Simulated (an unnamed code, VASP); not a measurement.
# ZrC: VASP beside the unnamed code

File INCAR:

```
  PREC = Accurate
  ENCUT = 600
  EDIFF = 1E-6
  ISMEAR = -1
  SIGMA = 0.1
  LREAL = F
  LASPH = T
  NELM = 60
  ALGO = Normal
  ISIF = 3
  LWAVE = F
  LCHARG = F
  GGA = PE
  IBRION = 2
  NSW = 60
  EDIFFG = -0.005
```

The input KPOINTS:

```
regular mesh
0
Gamma
  14 14 14
```

File POSCAR:

```
ZrC
1.0
    2.9776781196      0.0000000000      0.0000000000
    0.0000000000      2.9776781196      0.0000000000
    0.0000000000      0.0000000000      2.9776781196
Zr C
1 1
Direct
    0.0000000000      0.0000000000      0.0000000000
    0.5000000000      0.5000000000      0.5000000000
```

Input for the unnamed code:

```yaml
crystal:
  lattice:
    - [2.9776781196, 0.0, 0.0]
    - [0.0, 2.9776781196, 0.0]
    - [0.0, 0.0, 2.9776781196]
  atoms:
    - { symbol: Zr, position: [0.0, 0.0, 0.0] }
    - { symbol: C, position: [0.5, 0.5, 0.5] }
kpoints:
  mp_grid: { grid: [14, 14, 14] }
scf:
  occupations: { method: fermi_dirac, width: 0.1 }
hamiltonian:
  xc: pbe
  pseudopotentials: { kind: paw }
output:
  forces: true
  stress: true
relax:
  f_tol: 0.005
  max_steps: 40
  cell: {}
```

Alike in both runs: task relaxation of cell and atoms; functional PBE; k mesh 14 × 14 × 14; occupations fermi-dirac, width 0.1 eV; no spin polarisation.

|  | VASP | unnamed code |
| --- | --- | --- |
| version | VASP 6.6.1 | unnamed code |
| potentials or method | VASP PAW PBE potentials, release 64 (Zr_sv, C) | PAW with the unnamed code's default frozen-core files, scalar-relativistic |
| plane-wave cutoff (eV) | 600 | 420 |
| valence electrons in the cell | 16 | 16 |

|  | VASP | unnamed code | unnamed code less VASP |
| --- | --- | --- | --- |
| relaxed volume (Å³/atom) | 12.49 | 12.48 | -0.014 |
| relaxed cell length with the largest relative difference (Å) | 2.923 | 2.922 | -0.0011 |
| energy change over the relaxation (meV/atom) | -22 | -23 | -0.5 |

Run times:

- unnamed code: 15 s of wall time on 1 thread of an Arm Neoverse V2, started by `dft run input.yaml --threads 1 --pin off --max-ram 2048MiB --backend cpu --events-out ev --progress --plain --runs-dir out`.

Each run was timed once on a shared host, so it is rough. The unnamed code's time covers its whole relaxation, of 8 steps. The unnamed code was a development build. These times show the scale of the cost.
